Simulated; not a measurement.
Relaxed sheet of HgTe (a trial structure of the honeycomb type):

```
CELL_PARAMETERS angstrom
4.69609 0.00000 0.00000
-2.34804 4.06693 0.00000
0.00000 0.00000 28.00000
ATOMIC_POSITIONS crystal
Hg 0.33333 0.66667 0.50980
Te 0.66667 0.33333 0.49020
```

Theory: DFT PBE+D3(BJ), scalar-relativistic, plane waves, PAW. Settings: cutoff 420 eV, Γ-centred mesh 12×12×1 on the computed 2-atom cell, Gaussian smearing of 0.01 eV; no spin polarisation. The sheet is isolated along c (Coulomb cut-off).

Atoms relax at each strain; stress is positive in compression. Unstrained: gap 0.14 eV, thickness 0.549 Å.

**Question.** How does it respond to strain along x (y held) of -2, +2, +5 %?

**Answer.**
| strain (%) | ΔE (meV/cell) | σxx (N/m) | σyy (N/m) | gap | thickness (Å) |
| --- | --- | --- | --- | --- | --- |
| -2 | 6.5 | 0.55 | 0.30 | 0.17 eV | 0.593 |
| +2 | 5.8 | -0.45 | -0.26 | 0.05 eV | 0.491 |
| +5 | 35.3 | -1.19 | -0.60 | 0.13 eV | 0.424 |

Spin-orbit coupling is left out, which matters for the bands of heavy elements. Gaps are read on the k points sampled, so a band crossing between them can be missed.

Wall-clock times with 2 atoms in the input, where recorded: PBE+D3(BJ) cell relaxation, 2.6 min on one thread of Intel Xeon Platinum 8259CL (Skylake/Cascade Lake); PBE+D3(BJ) relaxation (3 runs), 3 to 4.6 min each on one thread of Arm Neoverse V1. This isn't a like-for-like benchmark. The hosts were shared, so the times are rough. The program was a development build.
